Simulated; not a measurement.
An ordered 4-atom cell of CdHgS2 on the zincblende lattice, 4 atoms and 52 valence electrons in a cell of about 103 Å³, was run 9 times, each time on 1 × NVIDIA H100 80GB HBM3 with 2 threads of AMD EPYC 7R13 Processor (Zen 3), on a shared host.

| run | k mesh | irreducible k | cutoff (eV) | plane waves | bands | SCF iterations | wall time | peak host memory (GiB) |
| --- | --- | --- | --- | --- | --- | --- | --- | --- |
| G0W0, PBE, 233 empty bands, 100 eV | 4×4×4 | 13 | 420 | 1973 | 32 | 6 | 13 s | 1.6 |
| G0W0, PBE, 564 empty bands, 180 eV | 4×4×4 | 13 | 420 | 1973 | 32 | 6 | 33 s | 2.5 |
| G0W0, PBE, 1094 empty bands, 260 eV | 4×4×4 | 13 | 420 | 1973 | 32 | 6 | 86 s | 4.4 |
| G0W0, HSE06, 564 empty bands, 180 eV | 4×4×4 | 13 | 420 | 1973 | 32 | 14 | ? | ? |
| G0W0, r2SCAN, 564 empty bands, 180 eV | 4×4×4 | 13 | 500 | 2635 | 32 | 7 | 31 s | 2.9 |
| G0W0, PBE0, 564 empty bands, 180 eV | 4×4×4 | 13 | 420 | 1973 | 32 | 15 | ? | ? |
| G0W0, PBE, 564 empty bands, 180 eV, plasmon pole | 4×4×4 | 13 | 420 | 1973 | 32 | 6 | ? | ? |
| G0W0, PBE, 167 empty bands, 80 eV | 6×6×6 | 32 | 420 | 1973 | 32 | 6 | 93 s | 1.7 |
| G0W0, PBE, 564 empty bands, 180 eV, norm-conserving | 4×4×4 | 13 | 1071 | 8167 | 32 | 9 | ? | ? |

Question: What time and memory did the runs marked ? need?

Answer:

| run | wall time | peak host memory (GiB) |
| --- | --- | --- |
| G0W0, PBE, 564 empty bands, 180 eV, plasmon pole | 39 s | 3.1 |
| G0W0, PBE, 564 empty bands, 180 eV, norm-conserving | 67 s | 3.4 |
| G0W0, PBE0, 564 empty bands, 180 eV | 73 s | 2.7 |
| G0W0, HSE06, 564 empty bands, 180 eV | 80 s | 2.8 |

With a shallow d shell on the cation, G0W0 converges slowly in bands and cutoff, so these values are in doubt.
